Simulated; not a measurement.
# Mg: levels along high-symmetry lines

```yaml
crystal:
  lattice:
    - [0.00000, 3.42753, 3.42753]
    - [3.42753, 0.00000, 3.42753]
    - [3.42753, 3.42753, 0.00000]
  atoms:
    - { symbol: Mg, position: [0.00000, 0.00000, 0.00000] }
    - { symbol: Mg, position: [0.25000, 0.25000, 0.25000] }
```

Atoms are numbered in the order listed.

The structure comes from a relaxation in the same program, started in the diamond type, and has space group Fd-3m. Whether it is a known phase or the ground state wasn't checked.

These are results of an electronic-structure code, DFT, r2SCAN, all-electron LAPW, scalar-relativistic, not measurements.

Sampling and basis: a Γ-centred 9×9×9 k mesh, Fermi–Dirac smearing of 0.08 eV, basis error target 0.5 meV/atom, no spin polarisation.

Points in fractions of the reciprocal vectors of this cell: Γ (0, 0, 0), X (0.5, 0, 0.5), U (0.625, 0.25, 0.625), K (0.375, 0.375, 0.75), L (0.5, 0.5, 0.5), W (0.5, 0.25, 0.75). The path joins them by straight lines in the order Γ–X–U–K–Γ–L–W–X; legs that retrace an earlier one aren't tabulated. Energies are in eV from the Fermi level.

Question: Is there a gap?

Answer: none: bands cross the Fermi level, a metal.

Question: List the levels between -20 and 2.5 eV at the symmetry points.

Answer: 
Γ: -5.24
X: -2.13 (×2), 0.99 (×2)
U: -2.32, -1.72, -0.43, 1.34
K: -2.32, -1.72, -0.43, 1.34
L: -3.37, -2.01, 2.46 (×2)
W: -1.91 (×2), -0.07 (×2)

Timing: the run behind this (2 atoms in its input) took 5.1 s of wall time on one thread (processor not recorded). Command: `dft run input.yaml --threads 1 --pin off --max-ram 2048MiB --backend cpu --events-out ev --progress --plain --runs-dir out`. The program was a development build.
